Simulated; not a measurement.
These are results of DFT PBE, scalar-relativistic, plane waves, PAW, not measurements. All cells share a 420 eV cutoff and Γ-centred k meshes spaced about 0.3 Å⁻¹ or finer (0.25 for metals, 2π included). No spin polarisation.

All energies are static (0 K, no zero-point motion).

Two relaxed structures of CdIn2O4:

A.

```cif
data_structure
_symmetry_space_group_name_H-M 'R-3m:H'
_symmetry_Int_Tables_number 166
_cell_length_a 3.6493
_cell_length_b 3.6493
_cell_length_c 27.3286
_cell_angle_alpha 90.000
_cell_angle_beta 90.000
_cell_angle_gamma 120.000
_cell_volume 315.18
loop_
_atom_site_label
_atom_site_type_symbol
_atom_site_symmetry_multiplicity
_atom_site_Wyckoff_symbol
_atom_site_fract_x
_atom_site_fract_y
_atom_site_fract_z
_atom_site_occupancy
Cd1 Cd 3 a 0.00000 0.00000 0.00000 1
In1 In 6 c 0.33333 0.66667 0.88551 1
O1 O 6 c 0.33333 0.66667 0.95924 1
O2 O 6 c 0.00000 0.00000 0.86635 1
```

B.

```cif
data_structure
_symmetry_space_group_name_H-M 'Imma'
_symmetry_Int_Tables_number 74
_cell_length_a 6.4641
_cell_length_b 6.6494
_cell_length_c 9.3293
_cell_angle_alpha 90.000
_cell_angle_beta 90.000
_cell_angle_gamma 90.000
_cell_volume 401.00
loop_
_atom_site_label
_atom_site_type_symbol
_atom_site_symmetry_multiplicity
_atom_site_Wyckoff_symbol
_atom_site_fract_x
_atom_site_fract_y
_atom_site_fract_z
_atom_site_occupancy
Cd1 Cd 4 d 0.75000 0.25000 0.75000 1
In1 In 4 e 0.50000 0.75000 0.86499 1
In2 In 4 a 0.00000 0.00000 0.00000 1
O1 O 8 h 0.00000 0.99476 0.23357 1
O2 O 8 i 0.23238 0.75000 0.99790 1
```

Task: Which form is favoured at zero pressure, and by what margin per atom?

Result: B is lower, by 77 meV/atom. A has space group R-3m (No. 166), 15.0 Å³/atom and no gap on its mesh; B has space group Imma (No. 74), 14.3 Å³/atom and no gap. Counting O atoms around Cd and In (those within 1.25 times the shortest such distance or 1.15 times the sum of covalent radii, 1.27 where that leaves under three; a slash parts the counts of unlike sites), A has Cd 6, In 5 and B has Cd 6, In 4/6. The denser one is the lower, and pressure would at first widen the difference. In A, Cd is surrounded by 6 O at 2.38 Å; In is surrounded by 1 O at 2.01 Å, 3 O at 2.17 Å and 1 O at 2.33 Å; around O on its first site lie 1 In at 2.01 Å and 3 Cd at 2.38 Å; 1 more site not described. In B, around Cd lie 6 O at 2.30–2.35 Å; In on a site of symmetry mm2 is surrounded by 4 O at 2.09–2.13 Å; O on its first site has 2 In at 2.09–2.18 Å and 2 Cd at 2.30 Å; 2 more sites not described. Both come from trial cells of a structure search, whose lowest cell (spinel type, Fd-3m, 14.4 Å³/atom) lies 75 meV/atom below the lower of the two. The part of the Crystallography Open Database at hand lists CdIn2O4 in space group No. 227, which no cell shown has.

The zero gap of R-3m may come from the functional, which often closes small gaps. Trial moments fell under 0.15 μB along the way in R-3m and Imma; another start might hold them. With atoms moved at random, B came back. A had no clear such test and can be a saddle point. Some structure types and database cells were kept out of the candidates from the start, so a known form may be missing.

Wall times with 7 to 14 atoms in the input, where recorded: PBE single point (4 runs), 16 to 47 s each; PBE cell relaxation (3 runs), 27 s to 4.2 min each. They ran on one thread of Intel Xeon 6975P-C (Granite Rapids). Launch command: `dft run input.yaml --threads 1 --pin off --max-ram 2560MiB --backend cpu --events-out ev --progress --plain --runs-dir out`. The times give a sense of scale, and aren't a controlled comparison. The hosts were shared, and the program was a development build.
